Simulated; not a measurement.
The cell of Cd2Se3 is invented: random cell by space group and Wyckoff sites (R-3m, No. 166). Lengths were set from tabulated atomic sizes, so they are only a guess.

Space group R-3m:H (No. 166). a = 6.120 Å, b = 6.120 Å, c = 14.904 Å, α = 90.00°, β = 90.00°, γ = 120.00°
| atom | site | symmetry | x | y | z |
| --- | --- | --- | --- | --- | --- |
| Cd | 6c | 3m | 0.3333 | 0.6667 | 0.8861 |
| Se | 6c | 3m | 0.3333 | 0.6667 | 0.5968 |
| Se | 3b | -3m | 0.3333 | 0.6667 | 0.1667 |

All numbers below come from DFT PBE, scalar-relativistic, plane waves, PAW. Cutoff 420 eV, Gaussian smearing, Γ-centred meshes. Cell and atoms relax first on a coarse mesh, the cell is then made exact in the group found at 0.06 to 0.08 Å, and last on a converged mesh; the steps can't lower the symmetry of their start. No spin polarisation.

A guess keeps its type if space group and coordination stay and the shape of the cell changes little (axis ratios within about 15 %, angles within 6°); the volume may change.

Question: Does this structure survive the relaxation?

Answer: It doesn't keep its type. The symmetry stays R-3m (No. 166). The volume per atom shrinks by 19.2 %, from 32.2 to 26.0 Å³. The shortest distance goes from 2.08 Å (Se–Se) to 2.41 Å (Se–Se). The ratio c/a of the conventional cell changes by a factor of 2.40. Counting neighbours within 15 % of an atom's shortest distance, the start has Cd 1, Se 2/12 and the end Cd 6, Se 1/6. In detail, at the end Cd is surrounded by 3 Se at 2.78 Å and 3 Se at 2.95 Å; around Se on a site of symmetry 3m lie 1 Se at 2.41 Å and 3 Cd at 2.78 Å; Se on a site of symmetry -3m has 6 Cd at 2.95 Å.

```xyz
5
Lattice="2.1291 1.2292 8.2916 -2.1291 1.2292 8.2916 0.0000 -2.4584 8.2916" Properties=species:S:1:pos:R:3 pbc="T T T"
Cd    0.0000    0.0000    5.7838
Cd    0.0000    0.0000   19.0910
Se    0.0000    0.0000   23.6702
Se    0.0000    0.0000    1.2046
Se    0.0000    0.0000   12.4374
```

The last run used a 12×12×12 mesh for its 5-atom cell and Gaussian smearing of 0.10 eV. A structure relaxed within its symmetry needn't be a true minimum.

In counts of neighbours, a slash parts the counts of unlike sites.

Time and hardware: 3 of the runs behind this (inputs of 5 atoms; 1 unconverged or failed) lasted 66 s to 4.8 min of wall time each, on one thread of Arm Neoverse V2. Launch command: `dft run input.yaml --threads 1 --pin off --max-ram 2560MiB --backend cpu --events-out ev --progress --plain --runs-dir out`. The hosts were shared, and the program was a development build.
